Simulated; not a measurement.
Computed with DFT PBE, scalar-relativistic, plane waves, PAW. All cells share a 420 eV cutoff and Γ-centred k meshes spaced at most about 0.3 Å⁻¹ (about 0.25 or finer for metals, 2π included). No spin polarisation.

Each guess is relaxed in cell and atoms at zero pressure, on a coarse mesh first where it starts far from rest and then on a converged one. The steps can't lower the symmetry of the start, but it can rise. Energies are static (0 K, no zero-point motion).

Two unrelaxed guesses for TiSi3N4:

A. (collinear spin from parallel moments)

Space group Cmmm (No. 65). a = 6.586 Å, b = 9.314 Å, c = 3.293 Å, α = 90.00°, β = 90.00°, γ = 90.00°
| atom | site | symmetry | x | y | z |
| --- | --- | --- | --- | --- | --- |
| Ti | 2d | mmm | 0.0000 | 0.0000 | 0.5000 |
| Si | 4e | ..2/m | 0.2500 | 0.2500 | 0.0000 |
| Si | 2c | mmm | 0.5000 | 0.0000 | 0.5000 |
| N | 4g | 2mm | 0.7500 | 0.0000 | 0.0000 |
| N | 4j | m2m | 0.5000 | 0.7500 | 0.5000 |

B. (collinear spin from parallel moments)

Space group P4/mmm (No. 123). a = 3.293 Å, b = 3.293 Å, c = 9.314 Å, α = 90.00°, β = 90.00°, γ = 90.00°
```
atom  site  symmetry       x       y       z
  Ti    1d     4/mmm  0.5000  0.5000  0.5000
  Si    2g       4mm  0.0000  0.0000  0.7500
  Si    1c     4/mmm  0.5000  0.5000  0.0000
   N    1a     4/mmm  0.0000  0.0000  0.0000
   N    2h       4mm  0.5000  0.5000  0.2500
   N    1b     4/mmm  0.0000  0.0000  0.5000
```

**Question.** Do they relax into the same structure? If not, which is lower?

**Answer.** No. A ends lower, by 40 meV/atom. A: Cmmm at 12.6 Å³/atom → Cmmm at 9.0 Å³/atom; B: P4/mmm at 12.6 Å³/atom → P4/mmm at 9.3 Å³/atom. Counting N atoms around Si and Ti (those within 1.25 times the shortest such distance or 1.15 times the sum of covalent radii), the end of A and the end of B both have Ti 6, Si 6. End of A. Conventional cell: a = 6.094 Å, b = 8.353 Å, c = 2.828 Å. Ti is surrounded by 6 N at 2.21–2.24 Å, 2 Ti at 2.83 Å and 10 Si at 2.95–3.05 Å; around Si on a site of symmetry 2/m lie 6 N at 2.08–2.10 Å, 8 Si at 2.83–3.05 Å and 4 Ti at 2.95 Å; N on a site of symmetry 2mm has 2 Si at 1.93 Å, 2 Si at 2.10 Å and 2 Ti at 2.24 Å; 2 more sites not described. End of B. Conventional cell: a = 2.964 Å, c = 8.437 Å. Around Ti lie 4 N at 2.10 Å, 2 N at 2.24 Å and 8 Si at 2.93 Å; Si on a site of symmetry 4mm has 6 N at 2.04–2.17 Å and 4 Ti at 2.93 Å; around N on a site of symmetry 4/mmm lie 2 Si at 2.04 Å and 4 Ti at 2.10 Å; 3 more sites not described.

Ends held by symmetry can be saddle points. Neither end is the lowest form computed: that has space group Pm (No. 6) and lies 0.66 eV/atom below the better end. Some structure types and database cells were kept out of the candidates from the start, so a known form may be missing.
